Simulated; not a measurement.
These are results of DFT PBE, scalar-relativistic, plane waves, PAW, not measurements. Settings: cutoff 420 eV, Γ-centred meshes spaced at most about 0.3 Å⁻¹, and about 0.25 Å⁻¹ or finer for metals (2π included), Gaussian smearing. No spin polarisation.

All energies are static (0 K, no zero-point motion).

Two relaxed structures of SiSbTe3:

A.

```xyz
5
Lattice="3.8137 2.2019 4.5223 -3.8137 2.2019 4.5223 0.0000 -4.4037 4.5223" Properties=species:S:1:pos:R:3 pbc="T T T"
Si    0.0000    0.0000    2.6974
Sb    0.0000    0.0000    7.2041
Te    1.8016   -1.0401    4.3359
Te    0.0000    2.0803    4.3359
Te   -1.8016   -1.0401    4.3359
```

B.

```xyz
5
Lattice="5.2668 0.0000 0.0000 0.0000 5.2668 0.0000 0.0000 0.0000 5.2668" Properties=species:S:1:pos:R:3 pbc="T T T"
Si    0.0000    0.0000    0.0000
Sb    2.6334    2.6334    2.6334
Te    2.6334    0.0000    0.0000
Te    0.0000    2.6334    0.0000
Te    0.0000    0.0000    2.6334
```

Task: Which is lower in energy, and by how much?

Result: A is lower, by 207 meV/atom. A has space group R3m (No. 160), 45.6 Å³/atom and no gap on its mesh; B has the cubic perovskite type, space group Pm-3m (No. 221), 29.2 Å³/atom and no gap. Counting all near atoms (for each partner element, those within 1.25 times its shortest distance or 1.15 times the sum of covalent radii, where it is the nearest in units of that sum or under 1.3; a plus sign parts groups by distance over the sum of covalent radii; the shortest distance is added where it exceeds 1.18 times the sum of covalent radii), A has Si 3, Sb 3+3, Te 2+1 and B has Si 6, Sb 12 from 3.7 Å, Te 2. Even the lower one lies +0.24 eV/atom against the reference forms of the elements (uncorrected), so neither is stable at this level. Both come from invented guesses. Shaken at random and relaxed again, B falls into a cell with space group Cm (No. 8), 0.33 eV/atom lower and the lowest form computed, so it is a saddle point or a shallow minimum.

No dispersion correction is applied, so the spacing and binding between layers, chains or molecules are poorly described (R3m), and this can change margins and order among such cells. These runs have no spin–orbit coupling, which can matter for Sb and Te. In R3m, Pm-3m an odd number of electrons in the primitive cell allows no gap without spin; a larger cell or a magnetic state could open one. Cells without such a test can be saddle points. Some types were kept out of the candidates beforehand, so the set may lack a known form.
